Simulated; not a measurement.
# Run, EuSbAu

The input, for the program (plane waves, PAW):

```yaml
crystal:
  lattice:
    - [4.57351617, 0.0, 0.0]
    - [-2.28675809, 3.96078304, 0.0]
    - [0.0, 0.0, 8.75680399]
  atoms:
    - { symbol: Sb, position: [0.3333, 0.6667, 0.25] }
    - { symbol: Sb, position: [0.6666, 0.3333, 0.75] }
    - { symbol: Eu, position: [0.0, 0.0, 0.0], spin: 7, spin_axis: [1.0, 0.0, 0.0] }
    - { symbol: Eu, position: [0.0, 0.0, 0.5], spin: 7, spin_axis: [-0.5, 0.86602, 0.0] }
    - { symbol: Au, position: [0.3333, 0.6667, 0.75] }
    - { symbol: Au, position: [0.6666, 0.3333, 0.25] }
kpoints:
  mp_grid: { grid: [6, 6, 3], shift: [0, 0, 0] }
  band_path:
    path:
      - [0.0, 0.0, 0.0]
      - [0.49999991, 1.2e-07, 0.0]
      - [0.33333327, 0.33333351, 0.0]
      - [0.0, 0.0, 0.0]
      - [0.0, 0.0, 0.5]
      - [0.49999991, 1.2e-07, 0.5]
      - [0.33333327, 0.33333351, 0.5]
      - [0.0, 0.0, 0.5]
      - [0.49999991, 1.2e-07, 0.5]
      - [0.49999991, 1.2e-07, 0.0]
      - [0.33333327, 0.33333351, 0.5]
    npoints: 6
magnetization:
  noncollinear: true
  spin_orbit: false
scf:
  occupations: { method: fermi_dirac, width: 0.0156 }
  lower_state_search: "off"
  max_iter: 200
hamiltonian:
  pseudopotentials: { kind: paw }
  xc: pbe
basis:
  ecutwfc: 420
  fft_grid_basis: typed
output:
  forces: true
  stress: true
  eigenvalues: true
  bader: true
  populations: true
  elf: true
  write_potential: true
  volumetric_format: npy
  dos:
    e_range: [-12, 8]
    de: 0.05
    projected: { site_lists: { Au: [Au], Eu: [Eu], Sb: [Sb] } }
    method: { smearing: { sigma: 0.1, scheme: gaussian } }
checkpoint:
  read: saved_state
```

The run starts from an earlier solution of this cell. Magnetic state (reached from a saved solution, and it need not be the lowest): Eu3 along (0.50, 0.87, 0.00), Eu4 along (0.50, 0.87, 0.00).

Output (shortened):

```
SCF iter   1: F=—  Δρ=6.10e-3  dr2=1.96e-2  dr2_m=1.85e-2  |M|=1.41e1 ∫|m|=1.43e1 μB mc-row=0.0e0
SCF iter   2: F=—  Δρ=4.46e-3  dr2=2.64e-2  dr2_m=7.16e-3  |M|=1.41e1 ∫|m|=1.43e1 μB mc-row=0.0e0
SCF iter   3: F=—  Δρ=1.23e-3  dr2=3.71e-4  dr2_m=3.33e-4  |M|=1.41e1 ∫|m|=1.43e1 μB mc-row=0.0e0
SCF iter   4: F=—  Δρ=8.25e-4  dr2=2.00e-4  dr2_m=1.15e-4  |M|=1.41e1 ∫|m|=1.43e1 μB mc-row=0.0e0  defer=67
SCF iter   5: F=—  Δρ=2.93e-4  dr2=3.44e-5  dr2_m=4.50e-5  |M|=1.41e1 ∫|m|=1.43e1 μB mc-row=0.0e0  defer=67
SCF iter   6: F=—  Δρ=3.38e-4  dr2=1.74e-4  dr2_m=5.97e-5  |M|=1.41e1 ∫|m|=1.43e1 μB mc-row=0.0e0  defer=67
SCF iter   7: F=—  Δρ=1.43e-4  dr2=5.80e-6  dr2_m=1.00e-5  |M|=1.41e1 ∫|m|=1.43e1 μB mc-row=0.0e0  defer=67
SCF iter   8: F=—  Δρ=1.04e-4  dr2=6.51e-7  dr2_m=5.79e-6  |M|=1.41e1 ∫|m|=1.43e1 μB mc-row=0.0e0  defer=67
SCF iter   9: F=—  Δρ=7.29e-5  dr2=1.48e-6  dr2_m=2.78e-6  |M|=1.41e1 ∫|m|=1.43e1 μB mc-row=0.0e0  defer=67
SCF iter  10: F=—  Δρ=5.07e-5  dr2=1.06e-7  dr2_m=1.28e-6  |M|=1.41e1 ∫|m|=1.43e1 μB mc-row=0.0e0  defer=67
SCF iter  11: F=—  Δρ=3.64e-5  dr2=3.52e-7  dr2_m=6.79e-7  |M|=1.41e1 ∫|m|=1.43e1 μB mc-row=0.0e0
SCF iter  12: F=—  Δρ=3.46e-5  dr2=1.74e-6  dr2_m=5.94e-7  |M|=1.41e1 ∫|m|=1.43e1 μB mc-row=0.0e0
SCF iter  13: F=-56805.6390 eV  Δρ=5.92e-6  dr2=3.93e-8  dr2_m=1.87e-8  |M|=1.41e1 ∫|m|=1.43e1 μB mc-row=0.0e0
SCF iter   1: F=—  Δρ=6.64e-6  dr2=7.68e-8  dr2_m=1.59e-8  |M|=1.41e1 ∫|m|=1.43e1 μB mc-row=0.0e0
SCF iter   2: F=—  Δρ=2.93e-6  dr2=1.32e-8  dr2_m=2.54e-9  |M|=1.41e1 ∫|m|=1.43e1 μB mc-row=0.0e0
SCF iter   3: F=-56805.6390 eV  Δρ=2.10e-6  dr2=5.53e-9  dr2_m=3.06e-9  |M|=1.41e1 ∫|m|=1.43e1 μB mc-row=0.0e0
Magnetization: |M| = 14.1076 μB,  M = (+7.0538, +12.2176, +0.0000) μB
Absolute magnetization: 14.3030 μB (∫|m|, with the PAW one-centre terms)
  site 0: m = (-0.0132, -0.0229, +0.0000) μB, |m| = 0.0265 μB  (R = 1.09 Å)
  site 1: m = (-0.0132, -0.0229,  0.0000) μB, |m| = 0.0265 μB  (R = 1.09 Å)
  site 2: m = (+3.4413, +5.9360, +0.0000) μB, |m| = 6.8614 μB  (R = 1.41 Å)
  site 3: m = (+3.4201, +5.9483,  0.0000) μB, |m| = 6.8614 μB  (R = 1.41 Å)
  site 4: m = (-0.0019, -0.0034,  0.0000) μB, |m| = 0.0039 μB  (R = 1.09 Å)
  site 5: m = (-0.0019, -0.0034, +0.0000) μB, |m| = 0.0039 μB  (R = 1.09 Å)
Free energy (F): -56805.6390 eV
Harris-Foulkes:  -56805.6390 eV  (|F-HF|=8.93e-9)
Internal energy: -56805.6372 eV  (E = F + TS)
E sigma→0 (E₀):  -56805.6381 eV
Entropy (-TS):   -0.0017 eV (-0.289 meV/atom)
Fermi energy:    13.4803 eV
--- Per-component energies (eV) ---
  E_band       = -895.5003
  E_kinetic    = 2334.0388
  E_local      = -11669.0665  (includes V_loc(G=0)·N_el)
  E_nonlocal   = 1818.0583
  E_hartree    = 4969.6930
  E_xc         = -1092.4981
  E_vxc        = -1155.7466  (∫ρ·V_xc dr)
  E_paw        = -41342.8396  (= ΣΔE_a)
  E_vpaw       = -2162.1733  (= ΣTr[D̂ρ^β])
  E_aug_tail   = 0.0029  (compensation charges beyond the density's cutoff)
  E_ewald      = -11823.0260
  E_smearing   = -0.0017  (= −TS)
--- Stress (GPa, compression-positive) ---
        5.5628       0.0000       0.0000
        0.0000       5.5739       0.0000
        0.0000       0.0000      -0.4022
  P = ⅓ Tr σ = 3.5782 GPa (35.782 kbar)
--- Löwdin populations: 6 sites ---
  site symbol       q [e]
     0     Sb     15.2682
     1     Sb     15.2682
     2     Eu     17.0467
     3     Eu     17.0467
     4     Au     18.4870
     5     Au     18.4870
  spilling = 0.0039 (of n_electrons = 102.0000)
--- Bader charges: 6 sites ---
  site symbol  charge [e]  shift [e]  m_x [muB]  m_y [muB]  m_z [muB]
     0     Sb     -0.3944     0.0011     0.0161     0.0279     0.0000
     1     Sb     -0.3944     0.0011     0.0161     0.0279     0.0000
     2     Eu      1.3425     0.0000     3.4689     5.9835     0.0000
     3     Eu      1.3425     0.0000     3.4474     5.9959     0.0000
     4     Au     -0.9481     0.0011     0.0526     0.0911     0.0000
     5     Au     -0.9481     0.0011     0.0526     0.0912     0.0000
```

Absolute energies hang on the potentials; compare differences alone.

Origin: a known structure type with other elements, at an estimated volume, so it need not be a known compound. Caveats: f shells without a U or exact exchange are poorly placed.

The run behind this (6 atoms in its input) took 4.9 min of wall time on 2 threads (processor not recorded). The program was a development build.
